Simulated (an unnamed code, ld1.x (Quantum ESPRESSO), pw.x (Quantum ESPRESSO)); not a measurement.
## Equation-of-state test of one RRKJ potential (sulfur (S))

```
Element                 : sulfur (S)
Generator               : ld1.x (Quantum ESPRESSO) 7.5
Type                    : norm-conserving RRKJ (Kleinman–Bylander form)
Functional              : PBE
Relativity              : scalar-relativistic
Frozen core             : [Ne]
Valence charge          : 6
Reference configuration : 3s2 3p4
Partial waves           : 3s (bound): rc 1.40 bohr; 3p (bound): rc 1.45 bohr; 3d channel at 0.45 Ry: rc 1.50 bohr
Local potential         : all-electron potential smoothed inside 1.25 bohr (lloc = -1)
Core correction         : none
rho0                    : 0.005
```

Crystal test: fcc S in pw.x 7.5, no spin, 14³ k-points, Fermi–Dirac smearing 0.01 Ry, cutoffs 100/400 Ry. The reference is all-electron LAPW (unnamed code) with the same functional, mesh and smearing; V0 and B0 come from Birch–Murnaghan fits to the pressures at five volumes. Errors are pseudo minus all-electron; Δ is the rms difference of the E(V) curves that follow from these fits, minima aligned, over ±6 % about the mean V0. Mesh and smearing are coarse, so the numbers serve the comparison and aren't converged zero-temperature values; the lattice is a test structure that the element need not adopt.

All-electron: a0 = 3.994 Å (V0 = 15.92 Å³/atom), B0 = 76.3 GPa.

Task: How far does the potential miss the all-electron equation of state?

Result: mean pressure error (GPa): -0.34; a0 (Å): 3.988; a0 error (%): -0.15; B0 error (%): +0.8; Δ (meV/atom): 1.2.

```
V (Å³/atom)  P all-electron (GPa)  P pseudo (GPa)
     15.144                  4.26            3.88
     15.542                  1.94            1.58
     15.941                 -0.09           -0.43
     16.340                 -1.87           -2.18
     16.738                 -3.42           -3.72
```

Task: At the middle volume, how do free energy and pressure move when the wave cutoff is lowered (ecutrho kept at four times it)?

Result:

```json
{"cutoff (Ry)": "45", "shift of F (meV/atom)": "+95.9", "shift of P (GPa)": "-1.65"}
{"cutoff (Ry)": "60", "shift of F (meV/atom)": "+33.2", "shift of P (GPa)": "-1.03"}
{"cutoff (Ry)": "80", "shift of F (meV/atom)": "+4.8", "shift of P (GPa)": "-0.25"}
```

The run at the middle volume (104 k-points, 6 iterations) took about 37 s on one core of a shared host (Neoverse-N1, 64 threads, 498 GiB, load 12).
